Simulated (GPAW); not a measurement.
## TiO: single point with PBEsol

The system is TiO.

```
CELL_PARAMETERS angstrom
3.00943 0.00000 0.00000
-1.50472 2.60625 0.00000
0.00000 0.00000 2.93706
ATOMIC_POSITIONS crystal
Ti 0.00000 0.00000 0.00000
O 0.66667 0.33333 0.50000
```

The cell comes from a database or a generator and needn't be the stable form of this composition.

```
Program             : GPAW 26.7.0
Task                : single point
Functional          : PBEsol
Potentials or basis : PAW data sets generated in the run's folder for this functional
Cutoff              : 800 eV
Basis               : pw
k mesh              : 7 × 7 × 6
Occupations         : gaussian, width 0.05 eV
Spin                : collinear spin, ferromagnetic start
Starting moments    : [1.0, 0.0] μB
Maxiter             : 150
```

```json
{
  "Pressure": "-32.7 GPa",
  "Band gap on the k mesh": "none (metal or under the smearing width)",
  "Net moment": "0.00 μB per cell"
}
```

Stress tensor (GPa, compression positive):
```
-33.98   0.00   0.00
  0.00 -33.98   0.00
  0.00   0.00 -30.03
```

Levels at points of the mesh, in eV from the Fermi level:
Spin up:
```csv
k point,band 7,band 8,band 9,band 10,band 11,band 12
"(0.00, 0.00, 0.00)",-5.14,-4.84,-2.48,0.28,1.26,1.26
"(0.00, 0.00, 0.50)",-4.82,-4.82,-0.04,-0.04,0.69,1.35
```
Spin down:
```csv
k point,band 7,band 8,band 9,band 10,band 11,band 12
"(0.00, 0.00, 0.00)",-5.14,-4.84,-2.48,0.28,1.26,1.26
"(0.00, 0.00, 0.50)",-4.82,-4.82,-0.04,-0.04,0.69,1.35
```

Wall time 57 s on 1 thread of Intel(R) Xeon(R) Processor @ 2.50GHz (Skylake/Cascade Lake), on a shared host, peak memory 0.17 GiB.

Caveat: the pressure on the cell as given is tens of GPa; semilocal functionals often make such compounds metallic where correlation or magnetic order opens a gap, which also shifts bond lengths.
